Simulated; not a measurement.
Two free-standing sheets computed with an electronic-structure code: GeBr2 (1T monolayer, relaxed with r2SCAN, a = 4.026 Å); ZnS (honeycomb monolayer, relaxed with r2SCAN, a = 3.851 Å). Levels count from the vacuum; they are Kohn-Sham or hybrid levels of free sheets, without interface dipoles, strain from stacking or quasiparticle shifts. Computed values alone, no measurements; non-magnetic cells, some hypothetical.

```
 level  GeBr2 valence top (eV)  GeBr2 conduction bottom (eV)  ZnS valence top (eV)  ZnS conduction bottom (eV)
   PBE                   -6.49                         -4.17                 -5.99                       -3.34
r2SCAN                   -6.74                         -4.08                 -6.20                       -2.99
 HSE06                   -7.09                         -3.96                 -6.64                       -2.71
  PBE0                   -7.46                         -3.64                 -7.01                       -2.38
```

(1) Work out the band offsets of the pair with HSE06.

(2) Which type of alignment is that, and where do carriers collect?

(3) What is the lattice mismatch?

(4) Do the edges of GeBr2 straddle the water redox levels at pH 0, −4.44 and −5.67 eV?

Answers

(1) Valence offset: -6.64 − (-7.09) = 0.45 eV, with ZnS on top. Conduction offset: |-3.96 − (-2.71)| = 1.25 eV, with GeBr2 lower.

(2) Type II: holes collect in ZnS and electrons in GeBr2, across an interlayer gap of -3.96 − (-6.64) = 2.68 eV. All levels in the table give this type.

(3) (3.851 − 4.026)/4.026 = -4.3 %, so a stack forms a moiré pattern or strains both layers.

(4) The conduction bottom, -3.96 eV, lies 0.48 eV above H⁺/H₂, and the valence top, -7.09 eV, 1.42 eV below O₂/H₂O: yes, before overpotentials and solvation.

The runs are scalar-relativistic, without spin-orbit coupling.

Where an edge lies off the special points, it is a point of the mesh or the k point where a search put PBE's edge or least direct gap, reused for the other functionals, whose own edges may lie a little apart; PBE's own value is read along its path and can be a few hundredths of an eV high.

The meshes of the hybrids are coarse, so their gaps aren't converged to the digits shown.

Wall times with 2 to 3 atoms in the input: PBE band structure (2 runs), 5.3 to 5.5 s each on 2 threads; r2SCAN single point (2 runs), 9.7 to 11 s each on 2 threads; r2SCAN relaxation (2 runs), 23 to 35 s each on one NVIDIA H100 GPU, with 2 threads; PBE relaxation (2 runs), 40 to 57 s each on one NVIDIA H100 GPU, with 2 threads; PBE0 single point (2 runs), 43 to 74 s each on one NVIDIA H100 GPU, with 2 threads; HSE06 single point (2 runs), 45 to 79 s each on one NVIDIA H100 GPU, with 2 threads. They ran on 2 threads of AMD EPYC 7R13 (Zen 3), plus one NVIDIA H100 GPU for 8 of the runs. Each time covers all that its run computed. The hosts were shared with other jobs. The program was a development build.
